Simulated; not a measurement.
Input

```yaml
crystal:
  lattice:
    - [2.6039359908, 0.0, 0.0]
    - [0.0, 2.6039359908, 0.0]
    - [0.0, 0.0, 2.6039359908]
  atoms:
    - { symbol: Mo, position: [0.0, 0.0, 0.0] }
hamiltonian:
  xc: pbe
  pseudopotentials:
    kind: paw_fr
    paw:
      Mo: "pseudopotentials/Mo.paw"
basis:
  ecutwfc: 420
  fft_grid_basis: typed
kpoints:
  mp_grid: { grid: [12, 12, 12], shift: [0, 0, 0] }
magnetization:
  noncollinear: true
  spin_orbit: true
scf:
  occupations: { method: fermi_dirac, width: 0.1 }
```

Output

```
Engine: dft, x86_64-unknown-linux-gnu
Pseudopotentials: kind: paw_fr
Pseudopotential: Mo, paw_fr, valence charge 14, recommended cutoff 420 eV (normal) 
Functional definition: PBE
  parameter kappa = 0.804
  parameter beta = 0.06672455060314922
  exchange = pbe_x(kappa = kappa, mu = beta*pi^2/3)
  correlation = pbe_c(beta = beta)
non-collinear run that drives no moment, with spin-orbit: no starting moment large enough to seed its density (crystal.atoms[].spin), no starting occupations that ask for one, no magnetisation constraint and no magnetic field, so the semilocal B_xc is pinned to zero
Crystal: 1 atoms, lattice volume = 17.656 Å³
Basis set: ecut = 420 eV, 341 PW (Γ)
Bands: 22, of which v1, the nominal top of the filled ones, is band 14 counted from 1 (13 counted from 0)
Symmetry: 48 space group operations + 48 with time reversal
Magnetic group: BNS 221.93 (UNI 1595), of the structure as read, at distance tolerance 2.6e-5 Å
k-points: 84 of 1728
Projection manifold: j_resolved (fully-relativistic pseudo-atomic orbitals)
Non-local potential: Mo, projectors of the file, l = 0: 3, l = 1: 4, l = 2: 4, l = 3: 2
PAW form: soft (Blöchl's): semilocal exchange-correlation on the pseudo side does not see the compensation charge
PAW one-centre angular grid: Mo, 590 points (default); XC on 64 Gauss nodes
Initial density: superposition of atomic densities (chi_scale 0.1, normalization cell)
Initial wavefunctions: pseudopotential atomic-orbital guess
Functional: x = pbe(κ = 0.804, μ = 0.2195149727645171), c = pbe(β = 0.06672455060314922)
SCF iter   1: F=—  HF=-4956.452736 eV  |F-HF|=—  |Δ(HF+E_count)|=         —  Δρ=8.63e-2  dr2=1.21e0  dr2_m=0.00e0 (ungated)  ethr=3.10e-3  |M|=0.00e0 ∫|m|=0.00e0 μB  |m|>n=0.0e0 m-floor=0.0e0 τ_xc=0.0e0  β_m=0.30  ⟨swp⟩=7.1  Hψ=5034  notcnv=0  defer=8
SCF iter   2: F=—  HF=-4956.244167 eV  |F-HF|=—  |Δ(HF+E_count)|=   2.09e-1  Δρ=6.23e-2  dr2=6.14e-1  dr2_m=0.00e0 (ungated)  ethr=3.10e-3  |M|=0.00e0 ∫|m|=0.00e0 μB  |m|>n=0.0e0 m-floor=0.0e0 τ_xc=0.0e0  β_m=0.65  ⟨swp⟩=2.0  Hψ=1514  notcnv=0  defer=76
SCF iter   3: F=—  HF=-4956.056533 eV  |F-HF|=—  |Δ(HF+E_count)|=   1.88e-1  Δρ=5.29e-3  dr2=2.06e-3  dr2_m=0.00e0 (ungated)  ethr=3.10e-3  |M|=0.00e0 ∫|m|=0.00e0 μB  |m|>n=0.0e0 m-floor=0.0e0 τ_xc=0.0e0  β_m=0.80  ⟨swp⟩=2.5  Hψ=1699  notcnv=0  defer=76
SCF iter   4: F=—  HF=-4956.057612 eV  |F-HF|=—  |Δ(HF+E_count)|=   1.08e-3  Δρ=1.23e-3  dr2=2.83e-4  dr2_m=0.00e0 (ungated)  ethr=1.47e-5  |M|=0.00e0 ∫|m|=0.00e0 μB  |m|>n=0.0e0 m-floor=0.0e0 τ_xc=0.0e0  β_m=0.74  ⟨swp⟩=2.1  Hψ=1703  notcnv=0  defer=72
SCF iter   5: F=—  HF=-4956.057520 eV  |F-HF|=—  |Δ(HF+E_count)|=   9.18e-5  Δρ=8.92e-5  dr2=4.04e-7  dr2_m=0.00e0 (ungated)  ethr=2.02e-6  |M|=0.00e0 ∫|m|=0.00e0 μB  |m|>n=0.0e0 m-floor=0.0e0 τ_xc=0.0e0  β_m=0.82  ⟨swp⟩=2.9  Hψ=1525  notcnv=0  defer=72
SCF iter   6: F=—  HF=-4956.057521 eV  |F-HF|=—  |Δ(HF+E_count)|=   1.03e-6  Δρ=1.33e-5  dr2=2.01e-8  dr2_m=0.00e0 (ungated)  ethr=7.14e-10  |M|=0.00e0 ∫|m|=0.00e0 μB  |m|>n=0.0e0 m-floor=0.0e0 τ_xc=0.0e0  β_m=0.86  ⟨swp⟩=2.2  Hψ=1869  notcnv=0
SCF iter   7: F=-4956.057521 eV  HF=-4956.057521 eV  |F-HF|=3.00e-11  |Δ(HF+E_count)|=   1.86e-9  Δρ=1.15e-6  dr2=1.12e-10  dr2_m=0.00e0 (ungated)  ethr=1.44e-10  |M|=0.00e0 ∫|m|=0.00e0 μB  |m|>n=0.0e0 m-floor=0.0e0 τ_xc=0.0e0  ⟨swp⟩=1.0  Hψ=2767  notcnv=0
SCF 1 converged in 7 iterations: F = -4956.057521 eV  dr2 = 1.12e-10
SCF converged after 7 iterations
Magnetization: |M| = 0.0000 μB,  M = (+0.0000, +0.0000, +0.0000) μB
Absolute magnetization: 0.0000 μB (∫|m|)
  site 0: m = (+0.0000, +0.0000, +0.0000) μB, |m| = 0.0000 μB  (R = 1.07 Å)
Free energy (F): -4956.057521 eV
Harris-Foulkes:  -4956.057521 eV  (|F-HF|=3.00e-11)
Internal energy: -4956.024758 eV  (E = F + TS)
E sigma→0 (E₀):  -4956.041140 eV
Entropy (-TS):   -0.032763 eV (-32.763 meV/atom)
Fermi energy:    18.109039 eV
--- Per-component energies (eV) ---
  E_band       = -92.435185
  E_kinetic    = 441.078809
  E_local      = -931.580288  (includes V_loc(G=0)·N_el)
  E_nonlocal   = 144.501091
  E_hartree    = 313.162480
  E_xc         = -182.677131
  E_vxc        = -227.932218  (∫ρ·V_xc dr)
  E_paw        = -3202.877640  (= ΣΔE_a)
  E_vpaw       = -144.827817  (= ΣTr[D̂ρ^β])
  E_aug_tail   = 0.000043  (compensation charges beyond the density's cutoff)
  E_ewald      = -1537.632123
  E_smearing   = -0.032763  (= −TS)
  E_closure    = 0.000000  (closes the sum)
  Σ components = -4956.057521   (vs F -4956.057521, Δ=0.00e0)
```

Launched by

```sh
dft run input.yaml --threads 1 --pin off --max-ram 3584MiB --backend cpu --events-out ev --progress --plain --runs-dir out
```

On 1 thread of Intel(R) Xeon(R) Platinum 8259CL CPU @ 2.50GHz (Skylake/Cascade Lake) (shared host) this took about 6.6 s of wall time and 6.3 s of CPU time.
